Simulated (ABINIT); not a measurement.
# ZrAs (P6mm) in ABINIT: reference runs

How does ZrAs come out in PBE? The cell is run as given and disturbed.

Everything below comes from runs of ABINIT 10.8.3 (patched build). Logs are shortened: lines on timing, memory, paths and dates and some standing lists are left out, and cuts for length are marked. The log counts tension as positive stress, the text compression.

**1. The crystal as given**

It takes space group P6mm (No. 183, hexagonal). The conventional cell has a = 2.949 Å, b = 2.949 Å, c = 5.810 Å, α = 90.00°, β = 90.00°, γ = 120.00°. Around Zr (site symmetry 6mm) lie 1 As at 2.34 Å. As (site symmetry 6mm) is surrounded by 1 Zr at 2.34 Å.

The cell was built by a generator and needn't be a form met in nature.

**2. Single point, PBE**

Contents of run.abi:

```
# Pseudopotentials
pp_dirpath "./"
pseudos "Zr.GGA_PBE-JTH.xml, As.GGA_PBE-JTH.xml"

# Structure
acell 3*1.0
rprim
     5.5719534765     0.0000000000     0.0000000000
    -2.7859767383     4.8254532648     0.0000000000
     0.0000000000     0.0000000000    10.9794642518
ntypat 2
znucl 40 33
natom 2
typat 1 2
xred
     0.0000000000     0.0000000000     0.3886288900
     0.0000000000     0.0000000000     0.9860846100

# Plane-wave basis
ecut 462.593566 eV
pawecutdg 34.0
pawxcdev 0

# k points
kptopt 1
ngkpt 10 10 5
nshiftk 1
shiftk 0.0 0.0 0.0

# Exchange and correlation
ixc 11

# Bands and occupations
nband 18
occopt 3
tsmear 0.00183747

# SCF cycle
nstep 100
tolvrs 1.0e-9

# Output
iomode 3
prtwf 0
prteig 0
prtebands 0
enunit 1
prtden 1
prtvha 1
prtvclmb 1
prtpot 1
```

Potentials or basis: JTH PAW PBE v2.0.

Command:

```console
> abinit run.abi > log 2>&1
```

run.abo:

```text
.Version 10.8.3 of ABINIT
 Symmetries : space group P6 m m (#183); Bravais hP (primitive hexag.)
================================================================================
 Values of the parameters that define the memory need of the present run
     intxc =       0    ionmov =       0      iscf =      17    lmnmax =      18
     lnmax =       6     mgfft =      45  mpssoang =       3    mqgrid =    3001
     natom =       2  nloc_mem =       2    nspden =       1   nspinor =       1
    nsppol =       1      nsym =      12    n1xccc =       1    ntypat =       2
    occopt =       3   xclevel =       2
       mpw =         997          nfft =       25920          nkpt =          42
 PAW method is used; the additional fine FFT grid is defined by:
   mgfftf=        60    nfftf =     54000
================================================================================
================================================================================

--------------------------------------------------------------------------------
------------- Echo of variables that govern the present computation ------------
--------------------------------------------------------------------------------
 -outvars: echo values of preprocessed input variables --------
            acell      1.0000000000E+00  1.0000000000E+00  1.0000000000E+00 Bohr
              amu      9.12240000E+01  7.49215900E+01
             ecut      1.70000000E+01 Hartree
           enunit           1
              ixc          11
         kptrlatt       10    0    0      0   10    0      0    0    5
          kptrlen      5.48973213E+01
            natom           2
            nband          18
            ngfft          24      24      45
          ngfftdg          30      30      60
             nkpt          42
            nstep         100
             nsym          12
           ntypat           2
           occopt           3
        pawecutdg      3.40000000E+01 Hartree
         pawxcdev           0
        prtebands           0
           prteig           0
           prtpot           1
         prtvclmb           1
           prtvha           1
            prtwf           0
            rprim      5.5719534765E+00  0.0000000000E+00  0.0000000000E+00
                      -2.7859767383E+00  4.8254532648E+00  0.0000000000E+00
                       0.0000000000E+00  0.0000000000E+00  1.0979464252E+01
          spgroup         183
           tolvrs      1.00000000E-09
           tsmear      1.83747000E-03 Hartree
            typat      1  2
           useylm           1
           xangst      0.0000000000E+00  0.0000000000E+00  2.2579658219E+00
                       0.0000000000E+00  0.0000000000E+00  5.7292327054E+00
            xcart      0.0000000000E+00  0.0000000000E+00  4.2669370050E+00
                       0.0000000000E+00  0.0000000000E+00  1.0826680725E+01
             xred      0.0000000000E+00  0.0000000000E+00  3.8862889000E-01
                       0.0000000000E+00  0.0000000000E+00  9.8608461000E-01
            znucl       40.00000   33.00000

================================================================================

 chkinp: Checking input parameters for consistency.

================================================================================
== DATASET  1 ==================================================================

--- !DatasetInfo
iteration_state: {dtset: 1, }
dimensions: {natom: 2, nkpt: 42, mband: 18, nsppol: 1, nspinor: 1, nspden: 1, mpw: 997, }
cutoff_energies: {ecut:  17.0, pawecutdg:  34.0, }
electrons: {nelect:   2.70000000E+01, charge:   0.00000000E+00, occopt:   3.00000000E+00, tsmear:   1.83747000E-03, }
meta: {optdriver: 0, ionmov: 0, optcell: 0, iscf: 17, paral_kgb: 0, }
...

 Exchange-correlation functional for the present dataset will be:
  GGA: Perdew-Burke-Ernzerhof functional - ixc=11
  J.P.Perdew, K.Burke, M.Ernzerhof, PRL 77, 3865 (1996)

 Real(R)+Recip(G) space primitive vectors, cartesian coordinates (Bohr,Bohr^-1):
 R(1)=  5.5719535  0.0000000  0.0000000  G(1)=  0.1794703  0.1036172  0.0000000
 R(2)= -2.7859767  4.8254533  0.0000000  G(2)=  0.0000000  0.2072344  0.0000000
 R(3)=  0.0000000  0.0000000 10.9794643  G(3)=  0.0000000  0.0000000  0.0910791
 Unit cell volume ucvol=  2.9520706E+02 bohr^3
 Angles (23,13,12)=  9.00000000E+01  9.00000000E+01  1.20000000E+02 degrees

 Coarse grid specifications (used for wave-functions):

 getcut: wavevector=  0.0000  0.0000  0.0000  ngfft=  24  24  45
         ecut(hartree)=     17.000   => boxcut(ratio)=   2.15915

 Fine grid specifications (used for densities):

 getcut: wavevector=  0.0000  0.0000  0.0000  ngfft=  30  30  60
         ecut(hartree)=     34.000   => boxcut(ratio)=   2.05272

--- Pseudopotential description ------------------------------------------------
- pspini: atom type   1  psp file is ./Zr.GGA_PBE-JTH.xml
 Pseudopotential format is: paw10
 basis_size (lnmax)=  6 (lmn_size= 18), orbitals=   0   0   1   1   2   2
 Spheres core radius: rc_sph= 2.22030268
 Shapefunction is BESSEL type: shapef(r,l)=aa(1,l)*jl(q(1,l)*r)+aa(2,l)*jl(q(2,l)*r)
 Radius for shape functions =  2.22030268
 Compensation charge density is not taken into account in XC energy/potential

- pspini: atom type   2  psp file is ./As.GGA_PBE-JTH.xml
 Pseudopotential format is: paw10
 basis_size (lnmax)=  6 (lmn_size= 18), orbitals=   0   0   1   1   2   2
 Spheres core radius: rc_sph= 2.10391912
 Shapefunction is BESSEL type: shapef(r,l)=aa(1,l)*jl(q(1,l)*r)+aa(2,l)*jl(q(2,l)*r)
 Radius for shape functions =  1.70360438
 Compensation charge density is not taken into account in XC energy/potential

   1.05392974E+03                                ecore*ucvol(ha*bohr**3)
--------------------------------------------------------------------------------

================================================================================

--- !BeginCycle
iteration_state: {dtset: 1, }
solver: {iscf: 17, nstep: 100, nline: 4, wfoptalg: 10, }
tolerances: {tolvrs: 1.00E-09, }
...

     iter   Etot(hartree)      deltaE(h)  residm     nres2
 ETOT  1  -160.49236735036    -1.605E+02 4.618E+00 3.862E+00
 ETOT  2  -161.32388234244    -8.315E-01 6.153E-02 2.150E+00
 ETOT  3  -161.32200919749     1.873E-03 5.869E-03 8.446E-01
 ETOT  4  -161.32107869853     9.305E-04 2.311E-03 7.092E-03
 ETOT  5  -161.32112055757    -4.186E-05 1.897E-03 2.207E-03
 ETOT  6  -161.32111462191     5.936E-06 5.538E-04 3.501E-04
 ETOT  7  -161.32111496311    -3.412E-07 4.963E-04 3.077E-05
 ETOT  8  -161.32111480994     1.532E-07 2.394E-04 9.964E-06
 ETOT  9  -161.32111479442     1.552E-08 1.553E-04 6.681E-07
 ETOT 10  -161.32111479331     1.110E-09 2.558E-04 1.986E-07
 ETOT 11  -161.32111479324     6.520E-11 1.530E-04 2.346E-08
 ETOT 12  -161.32111479328    -3.820E-11 2.362E-04 1.184E-08
 ETOT 13  -161.32111479323     4.903E-11 1.311E-04 3.549E-10

 At SCF step   13       nres2   =  3.55E-10 < tolvrs=  1.00E-09 =>converged.

 Cartesian components of stress tensor (hartree/bohr^3)
  sigma(1 1)= -3.30609795E-04  sigma(3 2)=  0.00000000E+00
  sigma(2 2)= -3.30609822E-04  sigma(3 1)=  0.00000000E+00
  sigma(3 3)= -9.76080100E-04  sigma(2 1)=  1.21884112E-13

--- !ResultsGS
iteration_state: {dtset: 1, }
comment   : Summary of ground state results
lattice_vectors:
- [  5.5719535,   0.0000000,   0.0000000, ]
- [ -2.7859767,   4.8254533,   0.0000000, ]
- [  0.0000000,   0.0000000,  10.9794643, ]
lattice_lengths: [   5.57195,    5.57195,   10.97946, ]
lattice_angles: [ 90.000,  90.000, 120.000, ] # degrees, (23, 13, 12)
lattice_volume:   2.9520706E+02
convergence: {deltae:  4.903E-11, res2:  3.549E-10, residm:  1.311E-04, diffor: null, }
etotal    :  -1.61321115E+02
entropy   :   0.00000000E+00
fermie    :   3.28144845E-01
cartesian_stress_tensor: # hartree/bohr^3
- [ -3.30609795E-04,   1.21884112E-13,   0.00000000E+00, ]
- [  1.21884112E-13,  -3.30609822E-04,   0.00000000E+00, ]
- [  0.00000000E+00,   0.00000000E+00,  -9.76080100E-04, ]
pressure_GPa:   1.6057E+01
xred      :
- [  0.0000E+00,   0.0000E+00,   3.8863E-01, Zr]
- [  0.0000E+00,   0.0000E+00,   9.8608E-01, As]
cartesian_forces: # hartree/bohr
- [ -0.00000000E+00,  -0.00000000E+00,   9.60420595E-02, ]
- [ -0.00000000E+00,  -0.00000000E+00,  -9.60420595E-02, ]
force_length_stats: {min:   9.60420595E-02, max:   9.60420595E-02, mean:   9.60420595E-02, }
...

 Integrated electronic density in atomic spheres:
 ------------------------------------------------
 Atom  Sphere_radius  Integrated_density
    1        2.22030          9.24474573
    2        2.10392         12.64522320

================================================================================

 ----iterations are completed or convergence reached----

 Mean square residual over all n,k,spin=   25.143E-08; max=  13.106E-05
 reduced coordinates (array xred) for    2 atoms
       0.000000000000      0.000000000000      0.388628890000
       0.000000000000      0.000000000000      0.986084610000
 rms dE/dt=  6.0881E-01; max dE/dt=  1.0551E+00; dE/dt below (all hartree)
    1       0.000000000000      0.000000000000     -1.053911560950
    2       0.000000000000      0.000000000000      1.055069157917

 cartesian coordinates (angstrom) at end:
    1      0.00000000000000     0.00000000000000     2.25796582185790
    2      0.00000000000000     0.00000000000000     5.72923270537113

 cartesian forces (hartree/bohr) at end:
    1     -0.00000000000000    -0.00000000000000     0.09604205954407
    2     -0.00000000000000    -0.00000000000000    -0.09604205954407
 frms,max,avg= 5.5449909E-02 9.6042060E-02   0.000E+00  0.000E+00 -5.272E-05 h/b

 cartesian forces (eV/Angstrom) at end:
    1     -0.00000000000000    -0.00000000000000     4.93868126978951
    2     -0.00000000000000    -0.00000000000000    -4.93868126978951
 frms,max,avg= 2.8513490E+00 4.9386813E+00   0.000E+00  0.000E+00 -2.711E-03 e/A
 length scales=  1.000000000000  1.000000000000  1.000000000000 bohr
              =  0.529177210544  0.529177210544  0.529177210544 angstroms
 Fermi (or HOMO) energy (eV) =   8.92928   Average Vxc (eV)= -10.50448
 Eigenvalues (   eV  ) for nkpt=  42  k points:
 kpt#   1, nband= 18, wtk=  0.00200, kpt=  0.0000  0.0000  0.0000 (reduced coord)
 -39.67262  -27.02658  -27.02658  -26.84196  -26.84196  -26.84153  -17.99547  -16.91310
 -16.91310   -4.48470    4.96821    5.42187    9.35775   10.25710   10.25711   12.44452
  12.44452   15.27777
 prteigrs : prtvol=0 or 1, do not print more k-points.

--- !EnergyTerms
iteration_state     : {dtset: 1, }
comment             : Components of total free energy in Hartree
kinetic             :  1.62964878731606E+01
hartree             :  4.53460275703061E+01
xc                  : -8.96836680492361E+00
Ewald energy        : -9.40606661927060E+01
psp_core            :  3.57013725713994E+00
local_psp           : -1.32868637202437E+02
PAW spherical_terms :  9.36486207691600E+00
internal            : -1.61320155422544E+02
'-kT*entropy'       : -9.58077768839192E-04
total_energy        : -1.61321113500313E+02
total_energy_eV     : -4.38977112908876E+03
...

--- !EnergyTermsDC
iteration_state     : {dtset: 1, }
comment             : '"Double-counting" decomposition of free energy'
band_energy         : -1.51334722292177E+01
Ewald energy        : -9.40606661927060E+01
psp_core            :  3.57013725713994E+00
xc_dc               : -4.37962029157802E+01
PAW spherical_terms : -1.18999526348996E+01
internal            : -1.61320156715463E+02
'-kT*entropy'       : -9.58077768839192E-04
total_energy_dc     : -1.61321114793232E+02
total_energy_dc_eV  : -4.38977116427088E+03
...

--- !EnergyTermsWithPAWCore
iteration_state     : {dtset: 1, }
comment             : 'Components of total free energy, including PAW core contributions'
Total energy        : -5.85971785751162E+03
Total energy DC     : -5.85971785880454E+03
Total energy (eV)   : -1.59451045913221E+05
Total energy DC (eV): -1.59451045948403E+05
...

 Cartesian components of stress tensor (hartree/bohr^3)
  sigma(1 1)= -3.30609795E-04  sigma(3 2)=  0.00000000E+00
  sigma(2 2)= -3.30609822E-04  sigma(3 1)=  0.00000000E+00
  sigma(3 3)= -9.76080100E-04  sigma(2 1)=  1.21884112E-13

-Cartesian components of stress tensor (GPa)         [Pressure=  1.6057E+01 GPa]
- sigma(1 1)= -9.72687600E+00  sigma(3 2)=  0.00000000E+00
- sigma(2 2)= -9.72687678E+00  sigma(3 1)=  0.00000000E+00
- sigma(3 3)= -2.87172680E+01  sigma(2 1)=  3.58595437E-09

== END DATASET(S) ==============================================================
================================================================================

 -outvars: echo values of variables after computation  --------
            acell      1.0000000000E+00  1.0000000000E+00  1.0000000000E+00 Bohr
           etotal     -1.6132111479E+02
            fcart     -0.0000000000E+00 -0.0000000000E+00  9.6042059544E-02
                      -0.0000000000E+00 -0.0000000000E+00 -9.6042059544E-02
            rprim      5.5719534765E+00  0.0000000000E+00  0.0000000000E+00
                      -2.7859767383E+00  4.8254532648E+00  0.0000000000E+00
                       0.0000000000E+00  0.0000000000E+00  1.0979464252E+01
           strten     -3.3060979538E-04 -3.3060982194E-04 -9.7608010016E-04
                       0.0000000000E+00  0.0000000000E+00  1.2188411174E-13
           xangst      0.0000000000E+00  0.0000000000E+00  2.2579658219E+00
                       0.0000000000E+00  0.0000000000E+00  5.7292327054E+00
             xred      0.0000000000E+00  0.0000000000E+00  3.8862889000E-01
                       0.0000000000E+00  0.0000000000E+00  9.8608461000E-01
 Calculation completed.
```

Run time: 31 s. Hardware: 1 thread of Arm Neoverse V1, shared host; peak memory 0.12 GiB.

What came out:

| Property | Result |
| --- | --- |
| Free energy | -4389.7712 eV |
| Pressure | 16.1 GPa |
| Largest force | 4.939 eV/Å |
| Band gap on the k mesh | none (metal or under the smearing width) |
| Valence electrons inside the program's atomic spheres | Zr 9.24; As 12.65 |

Forces on the atoms (eV/Å):
```
Zr   0.000  0.000  4.939
As   0.000  0.000 -4.939
```

Stress tensor (GPa, compression positive):
```
 9.73  0.00  0.00
 0.00  9.73  0.00
 0.00  0.00 28.72
```

Caveat: so large a pressure means that the cell lies far from this level's equilibrium, or that cutoff or potentials fall short; this functional lacks dispersion, which binds the layers, so the pressure and a relaxed spacing across them are unreliable; forces of over 1 eV/Å show positions far from the minimum, so gaps and moduli don't describe the material at rest.

**3. Single point, PBE (atoms moved at random, drawn with an rms of 0.05 Å)**

Contents of run.abi:

```
# Pseudopotentials
pp_dirpath "./"
pseudos "Zr.GGA_PBE-JTH.xml, As.GGA_PBE-JTH.xml"

# Structure
acell 3*1.0 Angstrom
rprim
     2.9485508000     0.0000000000     0.0000000000
    -1.4742754000     2.5535199000     0.0000000000
     0.0000000000     0.0000000000     5.8100822700
ntypat 2
znucl 40 33
natom 2
typat 1 2
xred
    -0.0023420000     0.0085830000     0.3863860000
    -0.0033960000    -0.0090640000     0.9740970000
chkprim 0
chksymtnons 0
tolsym 1.0e-6

# Plane-wave basis
ecut 462.593566 eV
pawecutdg 34.0
pawxcdev 0

# k points
kptopt 1
ngkpt 10 10 5
nshiftk 1
shiftk 0.0 0.0 0.0

# Exchange and correlation
ixc 11

# Bands and occupations
nband 18
occopt 3
tsmear 0.00183747

# SCF cycle
nstep 100
tolvrs 1.0e-9

# Output
iomode 3
prtwf 0
prteig 0
prtebands 0
enunit 2
prtden 1
prtvha 1
prtvclmb 1
prtpot 1
```

Potentials or basis: JTH PAW PBE v2.0.

Command:

```console
> abinit run.abi > log 2>&1
```

run.abo:

```text
.Version 10.8.3 of ABINIT
 Symmetries : space group P1 (#  1); Bravais aP (primitive triclinic)
================================================================================
 Values of the parameters that define the memory need of the present run
     intxc =       0    ionmov =       0      iscf =      17    lmnmax =      18
     lnmax =       6     mgfft =      45  mpssoang =       3    mqgrid =    3001
     natom =       2  nloc_mem =       2    nspden =       1   nspinor =       1
    nsppol =       1      nsym =       1    n1xccc =       1    ntypat =       2
    occopt =       3   xclevel =       2
       mpw =         997          nfft =       25920          nkpt =         252
 PAW method is used; the additional fine FFT grid is defined by:
   mgfftf=        60    nfftf =     54000
================================================================================
================================================================================

--------------------------------------------------------------------------------
[... 263 lines left out ...]
- sigma(2 2)= -9.29118040E+00  sigma(3 1)=  6.00628805E-01
- sigma(3 3)= -1.97199503E+01  sigma(2 1)=  3.33473467E-03

== END DATASET(S) ==============================================================
================================================================================

 -outvars: echo values of variables after computation  --------
            acell      1.8897261259E+00  1.8897261259E+00  1.8897261259E+00 Bohr
           etotal     -1.6133037266E+02
            fcart     -1.1780458818E-03  2.3177881956E-03  7.5122158404E-02
                       1.1780458818E-03 -2.3177881956E-03 -7.5122158404E-02
            rprim      2.9485508000E+00  0.0000000000E+00  0.0000000000E+00
                      -1.4742754000E+00  2.5535199000E+00  0.0000000000E+00
                       0.0000000000E+00  0.0000000000E+00  5.8100822700E+00
           strten     -3.1582913368E-04 -3.1580080290E-04 -6.7026748612E-04
                      -4.0113416210E-05  2.0414958144E-05  1.1334532768E-07
           xangst     -1.9559211732E-02  2.1916861302E-02  2.2449344480E+00
                       3.3495537088E-03 -2.3145104374E-02  5.6595837090E+00
             xred     -2.3420000000E-03  8.5830000000E-03  3.8638600000E-01
                      -3.3960000000E-03 -9.0640000000E-03  9.7409700000E-01
 Calculation completed.
```

It took 2.8 min on 1 thread of Arm Neoverse V1, shared host; peak memory 0.23 GiB.

Results:

```
Free energy                                           : -4390.0231 eV
Pressure                                              : 12.8 GPa
Largest force                                         : 3.865 eV/Å
Band gap on the k mesh                                : none (metal or under the smearing width)
Valence electrons inside the program's atomic spheres : Zr 9.22; As 12.61
```

Forces on the atoms (eV/Å):
```
Zr  -0.061  0.119  3.863
As   0.061 -0.119 -3.863
```
